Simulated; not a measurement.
The elements of this relaxed trial crystal are hidden behind letters.

```
lattice vectors (Å)
  -1.9560    1.9560    8.2401
   1.9560   -1.9560    8.2401
   1.9560    1.9560   -8.2401
fractional positions
X 0.6689 0.6689 0.0000
X 0.3311 0.3311 0.0000
Z 0.0000 0.0000 0.0000
Q 0.8249 0.8249 0.0000
Q 0.5000 0.5000 0.0000
Q 0.1751 0.1751 0.0000
```

Method: DFT PBE, scalar-relativistic, plane waves, PAW. Settings of the last relaxation (6-atom cell): 420 eV, 14×14×14 k points, Gaussian smearing of 0.10 eV, no spin polarisation.

- Space group: I4/mmm (No. 139)
- Conventional cell: a = 3.912 Å, c = 16.480 Å
- Volume per atom: 21.02 Å³
- Density: 6.14 g/cm³
- Formation energy: +0.07 eV/atom
- Gap on the 14×14×14 mesh of the 6-atom cell: 0 eV (a metal)

Energies are uncorrected and count from the elements' standard states at the same level.

**Question.** X is an s-block element of period 2, Z is a d-block element of period 4 and Q is a p-block element of period 5. Which elements are they?

**Answer.** X = Be, Z = Zn, Q = Te, so the formula is Be2ZnTe3. Density times volume gives a mean mass of 6.14 × 21.02/1.6605 = 77.7 u per atom, and this set has 77.7 u. Be is surrounded by 1 Te at 2.57 Å and 5 Te at 2.77–2.78 Å; around Zn lie 6 Te at 2.77–2.89 Å; Te on a site of symmetry 4mm is surrounded by 1 Be at 2.57 Å, 4 Be at 2.77 Å and 1 Zn at 2.89 Å; 1 more site not described. Other sets within the hints have nearly the same mass, so mass alone doesn't settle it; this one was computed.

Spin–orbit coupling, which can matter for Te, is left out. A structure relaxed within its symmetry needn't be a true minimum. Another cell of Be2ZnTe3 relaxed alike, in P-3m1, lies 19 meV/atom lower, so this cell isn't the stable form at this level.

Wall-clock times with 6 atoms in the input, where recorded: PBE single point, 6.2 s; PBE cell relaxation (3 runs), 31 s to 4.1 min each. They ran on one thread of Intel Xeon Platinum 8488C (Sapphire Rapids). Launch command: `dft run input.yaml --threads 1 --pin off --max-ram 2560MiB --backend cpu --events-out ev --progress --plain --runs-dir out`. The times give a sense of scale, and aren't a controlled comparison. The hosts were shared with other jobs. The program was a development build.
